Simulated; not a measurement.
Elements on the sites of an ideal fcc lattice, at a guessed lattice constant:

```
CELL_PARAMETERS angstrom
-3.89300 3.89300 -3.89300
3.89300 3.89300 3.89300
3.89300 -3.89300 -3.89300
ATOMIC_POSITIONS crystal
Cu 0.25000 0.00000 0.75000
Cu 0.75000 0.50000 0.75000
Rh 0.50000 0.00000 0.50000
Rh 0.25000 0.25000 0.50000
Rh 0.50000 0.75000 0.75000
Rh 0.75000 0.00000 0.25000
Rh 0.50000 0.25000 0.25000
Rh 0.75000 0.75000 0.50000
Rh 0.25000 0.50000 0.25000
Rh 0.00000 0.75000 0.25000
Rh 0.75000 0.25000 0.00000
Rh 0.25000 0.75000 0.00000
Au 0.00000 0.25000 0.75000
Au 0.00000 0.50000 0.50000
Au 0.00000 0.00000 0.00000
Au 0.50000 0.50000 0.00000
```

Cell and atoms were relaxed without symmetry on coarser meshes and computed once more. Level of theory: DFT PBE, scalar-relativistic, plane waves, PAW.

Plane waves to 420 eV, a k mesh through Γ of 6×6×6 on the computed 16-atom cell and Gaussian smearing (0.10 eV); no spin polarisation.

The relaxation ran on 3×3×3 k points with a smearing of 0.1 eV, from sites shaken by 0.02 Å.

What does the relaxation give?

A volume of 14.79 Å³/atom and no gap on the mesh. It lies 0.13 eV/atom above the elements' standard states (static lattices, no corrections for gases). The atoms leave their sites by 0.07 Å (root mean square) and 0.12 Å at most, and the cell stretches by up to 0.8 % at fixed volume.

```yaml
crystal:
  lattice:
    - [-3.88250, 3.88199, -3.92913]
    - [3.88265, 3.88266, 3.92964]
    - [3.87677, -3.88251, -3.92391]
  atoms:
    - { symbol: Cu, position: [0.25348, 0.00198, 0.75019] }
    - { symbol: Cu, position: [0.74501, 0.49700, 0.74769] }
    - { symbol: Rh, position: [0.48917, 0.99700, 0.49812] }
    - { symbol: Rh, position: [0.25139, 0.24768, 0.48941] }
    - { symbol: Rh, position: [0.49671, 0.75506, 0.74527] }
    - { symbol: Rh, position: [0.74560, 0.99751, 0.24544] }
    - { symbol: Rh, position: [0.50208, 0.24988, 0.25609] }
    - { symbol: Rh, position: [0.73108, 0.74411, 0.48474] }
    - { symbol: Rh, position: [0.25260, 0.50735, 0.25879] }
    - { symbol: Rh, position: [0.00711, 0.75553, 0.25629] }
    - { symbol: Rh, position: [0.74698, 0.24493, 0.00343] }
    - { symbol: Rh, position: [0.26695, 0.76178, 0.01811] }
    - { symbol: Au, position: [0.99425, 0.25073, 0.74779] }
    - { symbol: Au, position: [0.00017, 0.51448, 0.51019] }
    - { symbol: Au, position: [0.99707, 0.98681, 0.98857] }
    - { symbol: Au, position: [0.50283, 0.49247, 0.98901] }
```

The final mesh leaves forces up to 0.06 eV/Å and stresses up to 0.4 GPa: the relaxation ran on a coarser mesh, so the cell's shape, its bonds and its energy belong partly to that mesh.

Spin-orbit coupling is left out, which matters for the bands of heavy elements.

Cost: 2 runs of about 43 core-minutes in all (earlier runs that led there not counted), on Arm Neoverse N1 (shared hosts).